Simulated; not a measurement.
Set up this calculation, as the native input.

```yaml
Task: single point
Functional: PBE
Potentials_or_basis: all-electron LAPW, scalar-relativistic
Cutoff: 334 eV (chosen from the basis error)
Basis_error_allowed: 0.001 eV/atom
k_mesh: 9 × 9 × 9
Occupations: fermi-dirac, width 0.05 eV
Spin: no spin polarisation
```

The system is GaF.

```
Ga F
1.0
     0.00000    2.57696    2.57696
     2.57696    0.00000    2.57696
     2.57696    2.57696    0.00000
Ga F
1 1
Direct
  0.25000 0.25000 0.25000
  0.00000 0.00000 0.00000
```

The cell was built by a generator and needn't be a form met in nature.

One way to write it, as run:

input.yaml

```yaml
crystal:
  lattice:
    - [0.0, 2.57696028, 2.57696028]
    - [2.57696028, 0.0, 2.57696028]
    - [2.57696028, 2.57696028, 0.0]
  atoms:
    - { symbol: Ga, position: [0.25, 0.25, 0.25] }
    - { symbol: F, position: [0.0, 0.0, 0.0] }
kpoints:
  mp_grid: { grid: [9, 9, 9] }
scf:
  occupations: { method: fermi_dirac, width: 0.05 }
hamiltonian:
  xc: pbe
  pseudopotentials: { kind: all_electron, lapw: { basis_error: 0.001 } }
output:
  forces: true
  stress: true
  eigenvalues: true
  populations: true
```

Potentials or basis: all-electron LAPW, scalar-relativistic.

Command:

```sh
$ dft run input.yaml --threads 1 --pin off --max-ram 3072MiB --backend cpu --events-out ev --progress --plain --runs-dir out
```

It gave:

The pressure is 14.5 GPa and the band gap on the k mesh is 1.01 eV, direct. The loewdin charges are Ga +0.42; F -0.38 e.

Caveat: an odd mesh through Γ misses points on the zone boundary, where band edges often lie.

It took 26 s on 1 thread of Intel(R) Xeon(R) Processor @ 2.50GHz (Skylake/Cascade Lake), on a shared host, peak memory 0.31 GiB.
